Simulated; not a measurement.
An input (plane waves, PAW) for TiSe in the zincblende structure that has something wrong with it:

```yaml
crystal:
  lattice:
    - [0.0, 2.9525565233, 2.9525565233]
    - [2.9525565233, 0.0, 2.9525565233]
    - [2.9525565233, 2.9525565233, 0.0]
  atoms:
    - { symbol: Ti, position: [0.0, 0.0, 0.0], spin: 2.0 }
    - { symbol: Se, position: [0.25, 0.25, 0.25] }
basis:
  ecutwfc: 500
  ecutrho_ratio: 4
kpoints:
  mp_grid: { grid: [10, 10, 10] }
hamiltonian:
  xc: r2scan
  hubbard: { sites: [{ species: Ti, l: d, u_eff: 20.0 }] }
scf:
  occupations: { method: gaussian, width: 0.05 }
  max_iter: 75
output:
  forces: true
  stress: true
magnetization:
  spin_polarized: true
```

Launched as:
```sh
dft run input.yaml --threads 2 --pin off --max-ram 2662MiB --backend cpu --events-out ev --progress --plain --runs-dir out
```

Task: What is wrong with it?

Result: An enormous U. Against the sound input: hamiltonian.hubbard: {"sites": [{"species": "Ti", "l": "d", "u_eff": 20.0}]} (the cap on iterations is only a precaution).

What the program printed:

SCF trace (energy estimate counted from the last row; the run made several SCF loops, for ionic steps, more bands or searches for a lower state, numbered loop.iteration):
| iteration | ΔE (eV) | density residual (eV) | M (μB) |
| --- | --- | --- | --- |
| 1.1 | 10.757 | 1.20e0 | 2.000 |
| 1.2 | 9.603 | 1.16e0 | 2.000 |
| 1.3 | 6.068 | 4.03e-1 | 2.000 |
| 1.4 | 3.365 | 2.79e-1 | 2.000 |
| 1.5 | 1.766 | 1.53e-1 | 2.000 |
| 1.6 | 0.943 | 1.69e-2 | 2.000 |
| 1.7 | 0.493 | 6.20e-3 | 2.000 |
| 1.8 | 0.256 | 5.60e-4 | 2.000 |
| 1.9 | 0.134 | 3.02e-4 | 2.000 |
| 1.10 | 0.067 | 4.82e-5 | 2.000 |
| 1.11 | 2.0e-03 | 6.44e-5 | 2.000 |
| … | … | … | … |
| 1.16 | 0.000 | 7.30e-9 | 2.000 |
| 2.1 | 0.000 | 7.29e-9 | 2.000 |
| 2.2 | 1.0e-06 | 5.21e-8 | 2.000 |
| 2.3 | 0.000 | 1.00e-10 | 2.000 |

```
SCF 2 converged in 3 iterations: F = -7979.964387 eV  dr2 = 1.00e-10
an SCF along what the orbitals of the run's state read of its open shells (or to have them read: on a GPU, or by another smearing), with 20 of the crystal's symmetry operations given up (144 k-points in place of 47), reached no lower state that the run goes on to. This is no proof of a minimum
SCF converged after 16 iterations
Magnetization: 2.0000 μB (15.0000 up, 13.0000 down)
Absolute magnetization: 2.0965 μB (∫|ρ↑−ρ↓|, with the PAW one-centre terms)
Per-site moments (μB) at R_I (Å): [(1.64233, 1.05476), (-0.03475, 1.05476)]
Free energy (F): -7979.964387 eV
E sigma→0 (E₀):  -7979.964387 eV
Fermi energy:    8.200221 eV
--- Forces (eV/Å), atoms counted from 1 ---
  atom   1  Ti     0.00000000     0.00000000     0.00000000
  atom   2  Se     0.00000000     0.00000000     0.00000000
--- Stress (GPa, compression-positive) ---
       24.081444       0.000000       0.000000
        0.000000      24.081444       0.000000
        0.000000       0.000000      24.081444
  P = ⅓ Tr σ = 24.0814 GPa (240.814 kbar)
```

The run converged all the same; its pressure of 24 GPa shows the fault against the sound run's. It ran for 62 s on 2 threads of Arm Neoverse V2 (shared host), peak memory 1.2 GiB. The run before the change (r²SCAN, 500 eV, 10×10×10 mesh) gave:

```tsv
run	P (GPa)	gap on the mesh (eV)	cell moment (μB)	largest force component (eV/Å)
sound	0.1	metal	2.00	0.000
spoiled	24.1	2.97	2.00	0.000
```

The two runs also differ in their start: the sound one had the moments 1.65, 0.00 μB typed, and went on from the state of an earlier run.

The start was a prototype's sites filled with these elements. The Crystallography Open Database lists the compound in space groups Pnma, P63/mmc, so this is a trial structure.

Of that run: The run wasn't fully tested for a lower electronic state. The moments were started parallel, and the real magnetic order may be another.
